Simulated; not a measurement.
Computed with an electronic-structure code (plane waves, PAW, 420 eV cutoff): PBEsol, scalar-relativistic, no spin polarisation, 10×10×10 k-mesh, Gaussian smearing of 0.05 eV. The datasets are the program's generated set soft_2.

A crystal of composition KXO2, relaxed at this level of theory, gives this pattern between 10° and 80°.

Cu Kα1 powder pattern (kinematic, no thermal factors).
2θ (°) (relative intensity): 14.42 (100), 29.08 (34), 31.11 (39), 32.26 (72), 36.52 (92), 39.46 (17), 44.24 (4), 46.52 (21), 50.54 (32), 54.62 (28), 56.81 (20), 59.37 (16), 60.28 (5), 63.07 (24), 64.15 (8), 64.21 (6), 64.88 (10), 67.51 (14), 69.45 (4), 72.82 (6), 74.46 (3), 74.51 (5), 77.61 (9), 77.75 (2)

Task: Which lattice and cell does the pattern come from?

Result: Trigonal, space group R-3m (No. 166), a = 3.358 Å, b = 3.358 Å, c = 18.410 Å, α = 90.00°, β = 90.00°, γ = 120.00°. The line positions fix the lattice at most, not the space group, and lines under 1 % of the strongest aren't listed; this is the group of the computed cell.

A compound KXO2 has these computed properties.

| Property | Result |
| --- | --- |
| Band gap | 3.66 eV |
| Smallest direct gap | 3.68 eV |
| f electrons (orthogonalised atomic orbitals) | X 13.99 |
| Formation energy from the elements (0 K, uncorrected) | -2.82 eV/atom |
| Bulk modulus (Birch–Murnaghan) | 93 GPa |
| Pressure derivative B0′ | 4.7 |

Sites: K on 3b, X on 3a, O on 6c.

Task: Which element is X?
A. Lu
B. Ta
C. Hf
D. Tm

Result: A. X is Lu, so the compound is KLuO2.

The structure was built from a prototype; whether the compound forms in it isn't claimed.

Kohn–Sham gaps of semilocal functionals lie under measured ones, often by a third or more. No spin–orbit coupling, a notable omission for heavy elements.

Wall time of the runs with 4 atoms in the input, where recorded: PBEsol fixed-volume relaxation (4 runs), 24 to 35 s each; PBEsol single point, 27 s. They ran on 4 threads (processor not recorded). Launch command: `dft run input.yaml --threads 4 --pin off --max-ram 4096MiB --backend cpu --events-out ev --progress --plain --runs-dir out`. Each time covers all that its run computed. The program was a development build.
